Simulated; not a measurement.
# Zn started on a Si site and a P vacancy, 7.02 Å apart on the ideal sites in chalcopyrite MgSiP2, 63 atoms, charge +1

Level of theory: DFT, PBEsol, PAW, plane waves.

Command:

```sh
dft run in.yaml --threads 8 --pin off --max-ram 118750MiB --runs-dir r --events-out ev --progress --plain --backend cuda --devices 0,
```

The input less its lattice and atoms:

```yaml
crystal:
  symmetry: { detect: false }
kpoints:
  mp_grid: { grid: [1, 1, 1], shift: [0.25, 0.25, 0.25] }
hamiltonian:
  xc: pbesol
total_charge: 1
scf:
  occupations: { method: fermi_dirac, width: 0.01 }
relax:
  f_tol: 0.03
  max_steps: 80
  escape_saddle: false
  adjacent_minimum: "off"
output:
  forces: true
  eigenvalues: true
  populations: true
  charged_corrections: { epsilon: 10 }
```

Start:

```xyz
63
Lattice="11.4659 -0.0001 0.0000 -0.0001 11.4659 0.0000 0.0000 0.0000 10.0822" Properties=species:S:1:pos:R:3 pbc="T T T"
Mg   11.4657    0.0418   10.0691
Mg   11.4629    5.7016   10.0812
Mg    5.7396    0.0072   10.0528
Mg    5.7457    5.7604    0.0280
Mg    0.0243    2.8897    2.5224
Mg    0.0177    8.6082    2.5103
Mg    5.7146    2.8819    2.5258
Mg    5.7507    8.6165    2.5142
Mg    2.8817    0.0215    7.6083
Mg    2.8719    5.7025    7.5559
Mg    8.5983    0.0382    7.5540
Mg    8.6095    5.7381    7.5554
Mg    2.8882    2.8630    5.0420
Mg    2.8391    8.5826    5.0708
Mg    8.5808    2.8541    5.0541
Mg    8.5733    8.6150    5.0570
Si   11.4404   11.4642    5.0282
Si   11.4427    5.7490    5.0112
Si    5.7121   11.4284    5.0523
Si    2.8918   11.4472    2.5386
Si    2.8591    5.7492    2.4844
Si    8.6167   11.4509    2.5345
Si    8.5866    5.7493    2.5198
Si    2.8942    2.8870    0.0495
Si    2.8499    8.5698   10.0517
Si    8.6359    2.8680    0.0028
Si    8.5694    8.5969    0.0024
Si   11.4506    2.8402    7.5685
Si    0.0049    8.5580    7.5755
Si    5.7456    2.8502    7.5531
Si    5.7155    8.5562    7.5507
Zn    5.7360    5.7298    5.0403
P     1.6822    7.1607    1.2488
P     7.3991    1.4485    1.2799
P     7.3939    7.1758    1.2773
P     1.1722    1.4418    6.2819
P     1.1888    7.1458    6.2946
P     6.9225    1.4456    6.2995
P     6.9113    7.1991    6.3055
P     4.0820    4.2882    1.2655
P     4.0326   10.0430    1.2618
P     9.7866    4.2669    1.2972
P     9.7794   10.0298    1.2683
P     4.2788    1.2157    3.7904
P     4.2856    6.9098    3.7606
P    10.0623    1.2019    3.7754
P    10.0294    6.9372    3.8246
P     1.4553    4.5597    3.7655
P     1.4346   10.2870    3.7902
P     7.1776    4.5233    3.7474
P     7.1817   10.2672    3.8021
P     1.4297    4.0482    8.8412
P     1.4634    9.8046    8.8095
P     7.1793    4.0489    8.8438
P     7.1324    9.7723    8.8259
P     4.5687    4.2867    6.2560
P     4.5244   10.0644    6.3134
P    10.2918    4.3346    6.3184
P    10.2900   10.0066    6.2949
P     4.3181    1.7032    8.8334
P     4.2669    7.4038    8.8192
P    10.0355    1.6791    8.8120
P    10.0408    7.4316    8.8638
```

Steps:

| step | energy less the first (eV) | largest force component (eV/Å) |
| --- | --- | --- |
| start | 0.000 | 1.081 |
| 1 | -0.528 | 0.523 |
| 2 | -0.607 | 0.376 |
| 3 | -0.684 | 0.145 |
| 4 | -0.699 | 0.097 |
| 5 | -0.712 | 0.102 |
| 6 | -0.724 | 0.120 |
| 7 | -0.775 | 0.275 |
| 8 | -0.838 | 0.559 |
| 9 | -0.972 | 0.371 |
| 10 | -1.066 | 0.202 |
| 11 | -1.109 | 0.055 |
| 12 | -1.114 | 0.141 |
| 13 | -1.121 | 0.050 |
| 14 | -1.122 | 0.018 |

A structure on the way, about -0.61 eV from the start:

```
Mg Si Zn P
1.0
    11.46590   -0.00007   -0.00001
    -0.00007   11.46590   -0.00001
    -0.00001   -0.00001   10.08222
Mg Si Zn P
16 15 1 31
Direct
  0.00004 0.99096 0.00670
  0.99641 0.50565 0.98463
  0.50280 0.99821 0.01441
  0.49800 0.49470 0.00075
  0.99878 0.26166 0.24566
  0.99652 0.74167 0.25239
  0.49992 0.24974 0.24358
  0.50309 0.75471 0.24480
  0.25356 0.99766 0.74486
  0.25881 0.50245 0.75469
  0.75229 0.00264 0.75410
  0.74421 0.50045 0.75229
  0.24768 0.24963 0.50324
  0.25937 0.74418 0.48770
  0.74849 0.25145 0.49385
  0.74897 0.74994 0.50806
  0.00177 0.00267 0.49936
  0.99942 0.49733 0.50514
  0.50059 0.00184 0.49814
  0.24962 0.99984 0.25518
  0.24539 0.50461 0.24569
  0.75338 0.00124 0.25033
  0.74849 0.50389 0.25158
  0.24478 0.24397 0.00737
  0.24929 0.74740 0.00048
  0.75099 0.25160 0.00164
  0.75114 0.75210 0.99644
  0.99965 0.24967 0.74981
  0.00311 0.75500 0.74633
  0.49333 0.24303 0.76012
  0.50701 0.75561 0.75029
  0.49218 0.50968 0.51130
  0.13860 0.62293 0.11626
  0.65218 0.12549 0.12749
  0.64634 0.62500 0.11897
  0.10432 0.12365 0.62700
  0.10955 0.62442 0.62526
  0.60192 0.12525 0.62632
  0.60788 0.62948 0.63338
  0.34585 0.37192 0.12786
  0.34562 0.87743 0.12448
  0.85402 0.38237 0.11827
  0.85416 0.87089 0.12933
  0.37408 0.10758 0.37264
  0.37930 0.60391 0.35143
  0.88205 0.10873 0.36731
  0.87263 0.60162 0.38103
  0.12656 0.39796 0.37689
  0.12122 0.89470 0.37021
  0.62213 0.39415 0.36487
  0.62741 0.89833 0.37447
  0.12540 0.34897 0.87734
  0.12817 0.85595 0.87552
  0.62261 0.34775 0.87615
  0.62502 0.86118 0.88093
  0.39429 0.36114 0.63210
  0.39761 0.87275 0.62004
  0.89236 0.37254 0.62847
  0.89744 0.87914 0.62336
  0.36944 0.13496 0.89102
  0.38159 0.65006 0.87887
  0.88332 0.14491 0.88760
  0.87303 0.65109 0.86530
```

End:

```xyz
63
Lattice="11.4659 -0.0001 0.0000 -0.0001 11.4659 0.0000 0.0000 0.0000 10.0822" Properties=species:S:1:pos:R:3 pbc="T T T"
Mg   11.2134   11.2231    9.8670
Mg   11.4099    5.8231    9.9142
Mg    5.7743    0.0318    0.1749
Mg    5.7619    5.7149    0.0178
Mg   11.1921    3.1556    2.7540
Mg   11.4254    8.4792    2.5055
Mg    5.8310    2.8867    2.5130
Mg    5.7537    8.5418    2.5247
Mg    2.9014    0.0031    7.5154
Mg    2.9343    5.7387    7.5709
Mg    8.5605   11.4610    7.5894
Mg    8.5146    5.7519    7.5205
Mg    2.9066    2.9220    5.1111
Mg    2.9006    8.5238    5.0479
Mg    8.5576    2.8684    4.9972
Mg    8.5692    8.5784    5.0969
Si   11.4653    0.0265    5.0909
Si    0.0086    5.7333    5.0502
Si    5.7740   11.4528    5.0745
Si    3.1122   11.0904    2.9094
Si    2.8300    5.8543    2.4979
Si    8.6114   11.4575    2.5327
Si    8.6151    5.6896    2.4974
Si    3.1207    3.2220    9.7562
Si    2.8378    8.5547   10.0733
Si    8.6225    2.8845   10.0618
Si    8.5573    8.6126   10.0747
Si   11.4611    2.8300    7.4867
Si    0.0030    8.6238    7.5529
Si    5.6989    2.8424    7.5551
Si    5.7942    8.6259    7.5903
Zn    5.7412    5.7446    5.0312
P     1.5937    7.1363    1.1602
P     7.4940    1.4550    1.2807
P     7.4335    7.1498    1.2570
P     1.2375    1.4342    6.2773
P     1.1954    7.1485    6.3456
P     6.9384    1.4333    6.3137
P     6.9206    7.2345    6.3454
P     4.0130    4.2768    1.3374
P     4.0096   10.0331    1.2536
P     9.8260    4.3823    1.1188
P     9.7670    9.9657    1.3204
P     4.3203    1.2130    3.8210
P     4.2558    6.9594    3.7045
P    10.0724    1.1737    3.7629
P    10.0115    6.8950    3.8129
P     1.4910    4.5712    3.7965
P     1.3306   10.2292    3.7757
P     7.2274    4.5281    3.7301
P     7.1662   10.2744    3.7688
P     1.3514    4.0367    8.8273
P     1.4824    9.8116    8.7909
P     7.1474    4.0130    8.8165
P     7.1148    9.8720    8.9150
P     4.5394    4.2649    6.3744
P     4.5577   10.0258    6.3033
P    10.2636    4.2874    6.2898
P    10.2723   10.0577    6.3146
P     4.3151    1.6032    8.8900
P     4.3310    7.4321    8.8592
P    10.0684    1.6882    8.8257
P     9.9709    7.4786    8.7517
```

Self-consistency was reached.

Time: 21 s of wall time on one NVIDIA GB300 with 8 processor threads, on a host shared with other runs; peak host memory 2 GiB.

**Question.** How much energy did the relaxation gain, and which atom moved most?

**Answer.** 1.12 eV in 14 steps, from a start with small random displacements; atom 20 (Si) moved 0.56 Å, the median atom 0.07 Å (drift of the whole cell removed).

The one k point has no symmetry partners, which can distort the end along one axis.
